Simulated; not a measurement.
The elements of this relaxed trial crystal are hidden behind letters.

```
lattice vectors (Å)
   3.1785    0.0000    0.0000
  -1.5892    2.7527    0.0000
   0.0000    0.0000    7.9126
fractional positions
X 0.6667 0.3333 0.5000
X 0.3333 0.6667 0.1839
X 0.3333 0.6667 0.8161
Z 0.6667 0.3333 0.0000
```

All numbers below come from an electronic-structure code, DFT PBE, scalar-relativistic, plane waves, PAW. Plane waves to 420 eV, a 12×12×6 mesh through Γ for the 4-atom cell and 0.10 eV Gaussian smearing; no spin polarisation.

```
Space group                                : P-6m2 (No. 187)
Conventional cell                          : a = 3.178 Å, c = 7.913 Å
Volume per atom                            : 17.31 Å³
Density                                    : 12.87 g/cm³
Formation energy                           : 0.00 eV/atom
Gap on the 12×12×6 mesh of the 4-atom cell : 0 eV (a metal)
```

Energies are uncorrected and count from the elements' standard states at the same level.

Question: X is a d-block element of period 6 and Z is an s-block element of period 1. Which elements are they?

Answer: X = Hf, Z = H, so the formula is Hf3H. Density times volume gives a mean mass of 12.87 × 17.31/1.6605 = 134.2 u per atom, and this set has 134.1 u. Among the elements that the hints allow, only these give it. Hf on a site of symmetry -6m2 is surrounded by 12 Hf at 3.10–3.18 Å; around Hf on a site of symmetry 3m lie 3 H at 2.34 Å, 1 Hf at 2.91 Å and 9 Hf at 3.10–3.18 Å; H is surrounded by 6 Hf at 2.34 Å.

Spin–orbit coupling, which can matter for Hf, is left out. The cell is a metal run without spin; a magnetic state may lie lower. Symmetry constrained the relaxation, so the result can be a saddle point. Another cell of the same search, in P-3m1, lies 137 meV/atom lower, so this cell isn't the stable form at this level.

Run times: 3 of the runs behind this (PBE cell relaxation; inputs of 4 to 8 atoms) took 51 s to 3.2 min of wall time each, on one thread of Intel Xeon at 2.7 GHz. Launch command: `dft run input.yaml --threads 1 --pin off --max-ram 2560MiB --backend cpu --events-out ev --progress --plain --runs-dir out`. The hosts were shared, and the program was a development build.
